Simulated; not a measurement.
# Defect states of N on the P site in GaP

Wanted: localised states, quasiparticle levels and excitons of N on the P site in GaP.

Calculated with an electronic-structure code; LDA, HSE06 and G0W0 in a supercell, plane waves, PAW.

### Step 1. Starting point

The cell holds 32 atoms: 16 Ga, 1 N and 15 P. Cell: a = 9.441 Å, b = 9.441 Å, c = 9.441 Å, α = 109.5°, β = 109.5°, γ = 109.5°. It derives from GaP. Nearest the centre at fractional (0.000, 0.250, 0.000): N17 at 0.00 Å, Ga16 at 2.06 Å, Ga2 at 2.06 Å, Ga1 at 2.06 Å, Ga5 at 2.06 Å, P20 at 3.78 Å, P28 at 3.78 Å, P18 at 3.78 Å.

The structure was relaxed with LDA (ions only). The runs that relaxed it are not among those shown. The default PAW set here is soft_2. Its files were made with PBE.

### Step 2. The perfect supercell: LDA

This step: DFT, LDA, plane waves, PAW.

Contents of input.yaml:

```yaml
crystal:
  lattice:
    - [-5.4505, 5.4505, -5.4505]
    - [5.4505, 5.4505, 5.4505]
    - [5.4505, -5.4505, -5.4505]
  atoms:
    - { symbol: Ga, position: [0.0, 0.0, 0.0] }
    - { symbol: Ga, position: [0.25, 0.5, 0.25] }
    - { symbol: Ga, position: [0.5, 0.0, 0.5] }
    - { symbol: Ga, position: [0.75, 0.5, 0.75] }
    - { symbol: Ga, position: [0.75, 0.25, 0.0] }
    - { symbol: Ga, position: [0.0, 0.75, 0.25] }
    - { symbol: Ga, position: [0.25, 0.25, 0.5] }
    - { symbol: Ga, position: [0.5, 0.75, 0.75] }
    - { symbol: Ga, position: [0.5, 0.5, 0.0] }
    - { symbol: Ga, position: [0.75, 0.0, 0.25] }
    - { symbol: Ga, position: [0.0, 0.5, 0.5] }
    - { symbol: Ga, position: [0.25, 0.0, 0.75] }
    - { symbol: Ga, position: [0.25, 0.75, 0.0] }
    - { symbol: Ga, position: [0.5, 0.25, 0.25] }
    - { symbol: Ga, position: [0.75, 0.75, 0.5] }
    - { symbol: Ga, position: [0.0, 0.25, 0.75] }
    - { symbol: P, position: [0.0, 0.25, 0.0] }
    - { symbol: P, position: [0.25, 0.75, 0.25] }
    - { symbol: P, position: [0.5, 0.25, 0.5] }
    - { symbol: P, position: [0.75, 0.75, 0.75] }
    - { symbol: P, position: [0.75, 0.5, 0.0] }
    - { symbol: P, position: [0.0, 0.0, 0.25] }
    - { symbol: P, position: [0.25, 0.5, 0.5] }
    - { symbol: P, position: [0.5, 0.0, 0.75] }
    - { symbol: P, position: [0.5, 0.75, 0.0] }
    - { symbol: P, position: [0.75, 0.25, 0.25] }
    - { symbol: P, position: [0.0, 0.75, 0.5] }
    - { symbol: P, position: [0.25, 0.25, 0.75] }
    - { symbol: P, position: [0.25, 0.0, 0.0] }
    - { symbol: P, position: [0.5, 0.5, 0.25] }
    - { symbol: P, position: [0.75, 0.0, 0.5] }
    - { symbol: P, position: [0.0, 0.5, 0.75] }
kpoints:
  mp_grid: { grid: [2, 2, 2] }
hamiltonian:
  xc: lda
scf:
  occupations: { method: fixed }
  n_extra_bands: 11
output:
  eigenvalues: true
```

Run with:

```bash
$ dft run input.yaml --threads 3 --pin off --max-ram 92160MiB --backend cuda --events-out ev --progress --plain --runs-dir out --devices 1 --max-vram 13GiB
```

Numbers of over 12 decimals in the logs are rounded to 6 here.

What it wrote:

```text
scf.n_extra_bands = 11 over 144 filled bands (N_el = 288.0): the run solves 155 bands
GPUs: using 1 of 1 available (devices: 1).
Engine: dft, x86_64-unknown-linux-gnu
Pseudopotentials: kind: paw
Pseudopotential: Ga, paw, valence charge 13, recommended cutoff 420 eV (normal), Ga.paw
Pseudopotential: P, paw, valence charge 5, recommended cutoff 420 eV (normal), P.paw
Functional definition: SPW92
  exchange = slater_x
  correlation = pw_c
[...]
E_core_change = 29.533302  (= ΣΔE_core)
  E_smearing   = -0.000000  (= −TS)
  E_closure    = -0.000000  (closes the sum)
  Σ components = -70940.033059   (vs F -70940.033059, Δ=0.00e0)
--- Band table (eV) ---
  k-point 0: bands = [... 140 lower, 5.6246, 6.8413, 6.8413, 6.8413, 8.3379, 8.3379, 8.3379, 8.4496, ... 7 higher]
  k-point 1: bands = [... 140 lower, 5.4649, 5.4649, 6.5680, 6.5680, 8.8812, 8.8812, 9.4316, 9.4316, ... 7 higher]
  k-point 2: bands = [... 140 lower, 5.7112, 5.7112, 5.7112, 5.7112, 8.3406, 8.3406, 8.3406, 8.3406, ... 7 higher]
[key lines of the parts left out:]
SCF converged after 7 iterations
Free energy (F): -70940.033059 eV
Fermi energy:    6.841279 eV
```

Wall time 4.3 s (1 × NVIDIA H100 80GB HBM3 (shared by 6 runs) with 3 threads of AMD EPYC 7R13 (Zen 3), shared host); peak memory 0.95 GiB.

This step gave:

```yaml
gap: 1.497 eV
valence_top_at: k = Γ
conduction_bottom_at: k = Γ
least_direct_gap: 1.497 eV
```

In a supercell the zone is folded, so edges from different points of the primitive zone can meet at one k.

### Step 3. The perfect supercell: G0W0

Now the one-shot GW correction: screening in the RPA, then the self-energy of the levels asked for.

This step: G0W0 on LDA, plane waves, PAW.

Edit input.yaml of step 2 so:

```diff
@@ -44,4 +44,6 @@
   occupations: { method: fixed }
-  n_extra_bands: 11
-output:
-  eigenvalues: true
+gw:
+  n_empty_bands: 1255
+  ecut_chi: 130.0
+  qp_bands: [v5, c5]
+  screening: { model: contour_deformation }
```

What it wrote:

```text
GPUs: using 1 of 1 available (devices: 1).
[...]
GPU FFT provider: cuFFT
GPU libraries: cuBLAS 13.8.2, cuFFT 12.4.0, cuSOLVER 12.3.4
Crystal: 32 atoms, lattice volume = 647.693 Å³
Basis set: ecut = 420 eV, 12623 PW (Γ)
Bands: 176, of which v1, the nominal top of the filled ones, is band 144 counted from 1 (143 counted from 0)
Symmetry: 384 space group operations
[...]
k-points: 3 of 8
[...]
0   147      8.3379    -6.9440    -3.7590   -10.9946  0.7867     8.6307     8.6295  root
[...]
2   146      8.3406    -9.4645    -3.8702   -13.9168  0.7769     8.9278     8.9227  root
     2   147      8.3406    -9.4645    -3.8702   -13.9168  0.7769     8.9278     8.9227  root
     2   148      8.3406    -9.4645    -3.8702   -13.9168  0.7769     8.9278     8.9227  root
     2   149      8.8812    -7.6117    -3.8922   -11.9532  0.7796     9.3335     9.3304  root
[key lines of the parts left out:]
SCF converged after 7 iterations
Free energy (F): -70940.033059 eV
Fermi energy:    6.841277 eV
```

The job ended after 52 s (1 × NVIDIA H100 80GB HBM3 (shared by 6 runs) with 3 threads; peak memory 4.4 GiB; 73 s of CPU time).

Numbers from this step:

| Property | Result |
| --- | --- |
| bands summed | 1399 |
| RPA ε∞ on this mesh (eigenvalues) | 12.50, 12.50, 12.50 |
| plane waves in the screening matrix | 2171 |
| G0W0 gap on the mesh | 2.049 eV |
| k of the valence top | 0, 0, 0 |
| k of the conduction bottom | 0, 0, 0 |
| starting gap on the mesh | 1.497 eV |
| least direct G0W0 gap on the computed points | 2.049 eV |

The gap on the mesh goes from 1.50 eV to 2.05 eV, a correction of +0.55 eV. Between the two edge states, bare exchange in place of the xc potential would open the gap by 5.58 eV, and correlation takes back 5.02 eV.

### Step 4. The perfect supercell: HSE06

The screened hybrid is the usual rung above semilocal functionals: a quarter of exact exchange, cut off beyond a few ångström.

This step: DFT, HSE06, plane waves, PAW.

Edit input.yaml of step 3 so:

```diff
@@ -41,9 +41,7 @@
 hamiltonian:
-  xc: lda
+  xc: hse06
 scf:
   occupations: { method: fixed }
-gw:
-  n_empty_bands: 1255
-  ecut_chi: 130.0
-  qp_bands: [v5, c5]
-  screening: { model: contour_deformation }
+  n_extra_bands: 7
+output:
+  eigenvalues: true
```

What it wrote:

```text
[...]
GPUs: using 1 of 1 available (devices: 1).
[...]
davidson cushion auto → on  (no smearing: the cushion is to keep the highest requested band from converging to the state above it; pin scf.eigensolver.cushion to override)
[...]
GPU FFT provider: cuFFT
GPU libraries: cuBLAS 13.8.2, cuFFT 12.4.0, cuSOLVER 12.3.4
Crystal: 32 atoms, lattice volume = 647.693 Å³
Basis set: ecut = 420 eV, 12623 PW (Γ)
[...]
Free energy (F): -72649.740707 eV
Frozen-core exchange: fock
[...]
Internal energy: -72649.740707 eV  (E = F + TS)
E sigma→0 (E₀):  -72649.740707 eV
Fermi energy:    6.649344 eV
[...]
--- Band table (eV) ---
  k-point 0: bands = [... 140 lower, 5.3515, 6.6493, 6.6493, 6.6493, 8.9382, 8.9382, 8.9382, 9.2118, ... 3 higher]
  k-point 1: bands = [... 140 lower, 5.2263, 5.2263, 6.3605, 6.3605, 9.5627, 9.5627, 10.2205, 10.2205, ... 3 higher]
  k-point 2: bands = [... 140 lower, 5.4377, 5.4377, 5.4377, 5.4377, 9.1562, 9.1562, 9.1562, 9.1562, ... 3 higher]
```

It took 17 s on 1 × NVIDIA H100 80GB HBM3 (shared by 6 runs) with 3 threads; peak memory 1.8 GiB.

This step gave:

```yaml
gap: 2.289 eV
valence_top_at: k = Γ
conduction_bottom_at: k = Γ
least_direct_gap: 2.289 eV
```

The gap stands +0.79 eV against LDA.

### Step 5. Is the closed shell lowest? The triplet at this geometry

This step: DFT, LDA, plane waves, PAW.

Contents of input.yaml:

```yaml
crystal:
  lattice:
    - [-5.4505, 5.4505, -5.4505]
    - [5.4505, 5.4505, 5.4505]
    - [5.4505, -5.4505, -5.4505]
  atoms:
    - { symbol: Ga, position: [0.0, 0.0318452277, 0.0] }
    - { symbol: Ga, position: [0.2181547723, 0.4681547723, 0.2181547723] }
    - { symbol: Ga, position: [0.4982284737, -0.0047073425, 0.4982284737] }
    - { symbol: Ga, position: [0.7529358162, 0.5047073425, 0.7529358162] }
    - { symbol: Ga, position: [0.7818452277, 0.25, 0.0] }
    - { symbol: Ga, position: [0.0, 0.7517715263, 0.2470641838] }
    - { symbol: Ga, position: [0.2470641838, 0.25, 0.5017715263] }
    - { symbol: Ga, position: [0.4982284737, 0.7482284737, 0.7452926575] }
    - { symbol: Ga, position: [0.5017715263, 0.4970641838, 0.0] }
    - { symbol: Ga, position: [0.7529358162, 0.0029358162, 0.2547073425] }
    - { symbol: Ga, position: [0.0, 0.4970641838, 0.5017715263] }
    - { symbol: Ga, position: [0.2547073425, 0.0029358162, 0.7529358162] }
    - { symbol: Ga, position: [0.2470641838, 0.7517715263, 0.0] }
    - { symbol: Ga, position: [0.5017715263, 0.25, 0.2470641838] }
    - { symbol: Ga, position: [0.7452926575, 0.7482284737, 0.4982284737] }
    - { symbol: Ga, position: [0.0, 0.25, 0.7818452277] }
    - { symbol: "N", position: [0.0, 0.25, 0.0] }
    - { symbol: P, position: [0.2449815536, 0.740645278, 0.2449815536] }
    - { symbol: P, position: [0.5, 0.25, 0.5] }
    - { symbol: P, position: [0.7543362756, 0.759354722, 0.7543362756] }
    - { symbol: P, position: [0.7550184464, 0.4956637244, 0.0] }
    - { symbol: P, position: [0.0, 0.0050184464, 0.2456637244] }
    - { symbol: P, position: [0.2449815536, 0.4949815536, 0.490645278] }
    - { symbol: P, position: [0.509354722, 0.0043362756, 0.7543362756] }
    - { symbol: P, position: [0.5, 0.75, 0.0] }
    - { symbol: P, position: [0.7550184464, 0.25, 0.2456637244] }
    - { symbol: P, position: [0.0, 0.75, 0.5] }
    - { symbol: P, position: [0.2456637244, 0.25, 0.7550184464] }
    - { symbol: P, position: [0.2456637244, 0.0050184464, 0.0] }
    - { symbol: P, position: [0.490645278, 0.4949815536, 0.2449815536] }
    - { symbol: P, position: [0.7543362756, 0.0043362756, 0.509354722] }
    - { symbol: P, position: [0.0, 0.4956637244, 0.7550184464] }
kpoints:
  mp_grid: { grid: [2, 2, 2] }
hamiltonian:
  xc: lda
scf:
  occupations: { method: fermi_dirac, width: 0.01 }
  n_extra_bands: 14
output:
  eigenvalues: true
magnetization:
  spin_polarized: true
  initial_magnetization: 2.0
  spin_locking: { lock_magnetization: hard }
```

What it wrote:

```text
Warning: the band count 159 (scf.n_extra_bands) hosts the net moment |M| = 2.0000 μB (N_el = 288) but caps the reachable moment at 2·n_bands − N_el = 30.0000 μB, below the 177 bands that the automatic rule leaves for it — a moment growing past the seed, or the majority channel's smearing tail, pins there with fewer empty majority states than that count leaves; raise or omit scf.n_extra_bands unless the cap is intended
[...]
k-point 0 ↑: bands = [... 140 lower, 5.5703, 6.5349, 6.5349, 6.5349, 7.3759, 8.0920, 8.0920, 8.3585, ... 11 higher]
  k-point 1 ↑: bands = [... 140 lower, 5.3145, 5.3225, 6.1237, 6.3990, 8.2764, 8.7296, 8.7862, 8.8274, ... 11 higher]
  k-point 2 ↑: bands = [... 140 lower, 5.5433, 5.5433, 5.6492, 5.6492, 7.5088, 8.1666, 8.1666, 8.1666, ... 11 higher]
  k-point 2 ↓: bands = [... 140 lower, 5.6061, 5.6061, 5.7132, 5.7132, 7.5679, 8.2206, 8.2206, 8.2206, ... 11 higher]
[key lines of the parts left out:]
SCF converged after 12 iterations
Magnetization: 2.0000 μB (145.0000 up, 143.0000 down)
Free energy (F): -70585.212601 eV
Fermi energy:    7.356677 (↑ 8.260327, ↓ 6.453028) eV
```

It took 5.3 s on 1 × NVIDIA H100 80GB HBM3 (shared by 6 runs) with 3 threads; peak memory 1 GiB; 6.2 s of CPU time.

### Step 6. The defect cell: LDA

Edit input.yaml of step 5 so:

```diff
@@ -43,9 +43,17 @@
 scf:
-  occupations: { method: fermi_dirac, width: 0.01 }
-  n_extra_bands: 14
+  occupations: { method: fixed }
+  n_extra_bands: 11
 output:
   eigenvalues: true
-magnetization:
-  spin_polarized: true
-  initial_magnetization: 2.0
-  spin_locking: { lock_magnetization: hard }
+  band_densities:
+    - { bands: [v5, v5] }
+    - { bands: [v4, v4] }
+    - { bands: [v3, v3] }
+    - { bands: [v2, v2] }
+    - { bands: [v1, v1] }
+    - { bands: [c1, c1] }
+    - { bands: [c2, c2] }
+    - { bands: [c3, c3] }
+    - { bands: [c4, c4] }
+    - { bands: [c5, c5] }
+  volumetric_format: npy
```

What it wrote:

```text
[...]
GPUs: using 1 of 1 available (devices: 1).
[...]
GPU FFT provider: cuFFT
GPU libraries: cuBLAS 13.8.2, cuFFT 12.4.0, cuSOLVER 12.3.4
Crystal: 32 atoms, lattice volume = 647.693 Å³
Basis set: ecut = 420 eV, 12623 PW (Γ)
Bands: 155, of which v1, the nominal top of the filled ones, is band 144 counted from 1 (143 counted from 0)
Symmetry: 24 space group operations
[...]
k-points: 3 of 8
[...]
GPU buffer pool allocated for 262144 grid points (all kernels)
[...]
SCF iter   1: F=—  HF=-70586.766678 eV  |F-HF|=—  |Δ(HF+E_count)|=         —  Δρ=7.24e-3  dr2=3.25e-1  ethr=1.77e-3  ⟨swp⟩=6.0  Hψ=1573  notcnv=0  defer=19
[...]
SCF iter   8: F=-70586.674018 eV  HF=-70586.674018 eV  |F-HF|=2.11e-8  |Δ(HF+E_count)|=   5.30e-7  Δρ=3.29e-6  dr2=8.89e-8  ethr=3.47e-11  ⟨swp⟩=12.3  Hψ=2350  notcnv=0
SCF 1 converged in 8 iterations: F = -70586.674018 eV  dr2 = 8.89e-8
[...]
SCF converged after 8 iterations
Free energy (F): -70586.674018 eV
[...]
Internal energy: -70586.674018 eV  (E = F + TS)
E sigma→0 (E₀):  -70586.674018 eV
Fermi energy:    6.611660 eV
[...]
--- Band table (eV) ---
  k-point 0: bands = [... 140 lower, 5.6389, 6.6117, 6.6117, 6.6117, 7.3871, 8.1188, 8.1188, 8.3973, ... 7 higher]
  k-point 1: bands = [... 140 lower, 5.3801, 5.3949, 6.1775, 6.4832, 8.2822, 8.7505, 8.8344, 8.8587, ... 7 higher]
  k-point 2: bands = [... 140 lower, 5.6047, 5.6047, 5.7190, 5.7190, 7.5321, 8.2044, 8.2044, 8.2044, ... 7 higher]
--- Band densities, each state counted as filled ---
  window                                       electrons  max residual (eV)  cut levels
  bands: [v5, v5]                               2.000000             1.5e-5           2
  bands: [v4, v4]                               2.000000             8.7e-6           2
  bands: [v3, v3]                               2.000000             2.0e-5           2
  bands: [v2, v2]                               2.000000             2.1e-5           2
  bands: [v1, v1]                               2.000000             2.0e-5           2
  bands: [c1, c1]                               2.000000             5.6e-7           0
  bands: [c2, c2]                               2.000000             1.5e-6           2
  bands: [c3, c3]                               2.000000             1.5e-6           2
  bands: [c4, c4]                               2.000000             1.5e-6           2
  bands: [c5, c5]                               2.000000             5.1e-7           1
```

The job ended after 7.1 s (1 × NVIDIA H100 80GB HBM3 (shared by 6 runs) with 3 threads; peak memory 1.2 GiB; 7.6 s of CPU time).

In the SCF lines HF is the Harris–Foulkes energy and dr2 the Hartree energy of the density residual, in eV; the loop may stop once dr2 is under the threshold and the program's other checks hold. Hψ counts applications of the Hamiltonian.

Numbers from this step:

- highest filled to lowest empty level: 0.7754 eV
- highest filled level at: k = Γ
- lowest empty level at: k = Γ
- least direct gap: 0.7754 eV

Levels on the run's own zero; densities are means over the k mesh. Frontier bands, by row:

| band | lowest (eV) | highest (eV) | share of its density within 3 A of the centre | share of the cell's volume | participation ratio |
| --- | --- | --- | --- | --- | --- |
| v5 | 5.343 | 5.639 | 0.0476 | 0.1746 | 0.4136 |
| v4 | 5.38 | 5.639 | 0.096 | 0.1746 | 0.4287 |
| v3 | 5.395 | 6.612 | 0.0655 | 0.1746 | 0.4266 |
| v2 | 5.719 | 6.612 | 0.1632 | 0.1746 | 0.3245 |
| v1 | 5.719 | 6.612 | 0.0647 | 0.1746 | 0.3539 |
| c1 | 7.387 | 8.282 | 0.3804 | 0.1746 | 0.2634 |
| c2 | 8.119 | 8.751 | 0.286 | 0.1746 | 0.5202 |
| c3 | 8.119 | 8.834 | 0.1159 | 0.1746 | 0.8247 |
| c4 | 8.204 | 8.859 | 0.2388 | 0.1746 | 0.5095 |
| c5 | 8.397 | 9.066 | 0.1761 | 0.1746 | 0.5516 |

Band density in the ac plane at fractional y = 0.250, through the centre, with atoms of Ga and N and P within 0.45 Å of it.

Ten steps, logarithmic in the rise over the least value, from '_' (0.00 × 1e-2 Å⁻³) to '@' (2.55 × 1e-2 Å⁻³), each cell a mean:
```
________________......______________..--++--________
________....::--------::..____....::::::--::________
____..::::--==++**++==--..____..::::::::....________
....::--==++**####**++--..____..::::....________..__
**----++******####**++::______........________..::==
++--==**##**::++##**==::______......________..::--++
..::++**####++****++--::____..::::::..____....::::..
__::==**######**++==--::::--==++++==::......::::::__
__::==++******++++++======**######++--......::::..__
__..--==++++====++******##%%@@@@%%**--............__
__..::==++++====++####%%%%%%@@@@%%++--..____________
__..--++**++%%****%%@@@@##++%%%%**==..______________
__..==++**++##++**%%@@@@%%##%%##++--..______......__
__::==****++--==**%%@@@@@@@@%%**++--::::::------::__
__::==++++==::--++##%%@@@@%%##**++======++++++==--..
__::--====--..::==++**##%%####**++++++**####**++--..
__..::--::..__..::--==++++++++++++++****######++--..
____......________..::--**%%++==++****==++****==::__
________________..::--==****====**####++++**++--..__
______________..::==++******++++**##%%####**==::..__
____________..::--==++****++====++**####**++--::____
____________..::--========------====++++==--::..____
______________..::::::::::......::::::::--::..______
______________________________________--**==________
```
Columns run along a (9.4 Å), rows up along c (9.4 Å). Atoms in or near the plane, at fractional coordinates: Ga at (0.78, 0.00), Ga at (0.25, 0.50), Ga at (0.50, 0.25), Ga at (0.00, 0.78), N at (0.00, 0.00), P at (0.50, 0.50), P at (0.76, 0.25), P at (0.25, 0.76).

Band density in the ac plane at fractional y = 0.250, through the centre, with atoms of Ga and N and P within 0.45 Å of it.

Values in units of 1e-2 Å⁻³, 13 rows by 16 columns, each cell a mean:
```
0.0 0.0 0.0 0.0 0.0 0.1 0.1 0.0 0.0 0.0 0.1 0.1 0.3 0.1 0.0 0.0
0.0 0.1 0.2 0.3 0.6 0.8 0.3 0.1 0.0 0.1 0.2 0.2 0.2 0.1 0.0 0.0
0.4 0.4 0.9 0.9 1.0 1.3 0.4 0.0 0.0 0.0 0.1 0.0 0.0 0.0 0.2 0.2
0.1 0.5 1.5 1.3 0.8 0.6 0.1 0.0 0.0 0.0 0.0 0.0 0.0 0.1 0.3 0.2
0.0 0.3 0.9 1.3 1.0 0.4 0.1 0.1 0.2 0.3 0.2 0.0 0.0 0.1 0.2 0.1
0.0 0.1 0.2 0.4 0.3 0.2 0.2 0.4 0.6 0.7 0.3 0.0 0.0 0.1 0.1 0.0
0.0 0.0 0.0 0.4 0.5 0.1 0.4 0.4 0.3 0.5 0.2 0.0 0.0 0.0 0.0 0.0
0.0 0.1 0.2 0.3 0.2 0.2 0.5 0.7 0.4 0.2 0.1 0.1 0.2 0.3 0.2 0.0
0.0 0.0 0.1 0.1 0.1 0.1 0.2 0.2 0.1 0.3 0.4 0.5 1.0 1.3 0.4 0.0
0.0 0.0 0.0 0.0 0.0 0.1 0.2 0.3 0.6 0.4 1.1 1.0 0.5 1.0 0.3 0.0
0.0 0.0 0.0 0.0 0.0 0.1 0.2 0.2 0.1 0.4 1.2 1.6 1.3 0.6 0.1 0.0
0.0 0.0 0.0 0.0 0.0 0.0 0.1 0.0 0.0 0.2 0.5 0.8 0.7 0.4 0.1 0.0
0.0 0.0 0.0 0.0 0.0 0.0 0.0 0.0 0.0 0.0 0.1 0.1 0.4 0.1 0.0 0.0
```
Columns run along a (9.4 Å), rows up along c (9.4 Å). Atoms in or near the plane, at fractional coordinates: Ga at (0.78, 0.00), Ga at (0.25, 0.50), Ga at (0.50, 0.25), Ga at (0.00, 0.78), N at (0.00, 0.00), P at (0.50, 0.50), P at (0.76, 0.25), P at (0.25, 0.76).

The triplet lies +1.46 eV from this closed shell.

(Continued in part 2 of 2.)

[Paths, hosts, dates, memory and timing lines, banners, echoed tables and standing remarks are left out of the program output.]

[Logs are printed without paths, hosts, clocks, repeated set-up lines and the standing remarks that a program may print on its own settings, such as how far it seeks lower states.]

[Runs of the session that timed out or met a known fault of the program may be left out.]

[Cells called generated may have been cut or substituted from an entry of the Crystallography Open Database or the Materials Project.]

[Hosts, paths, dates, database ids (printed as entryN), source tags and the programs' standing remarks are cut or masked in the printed files.]
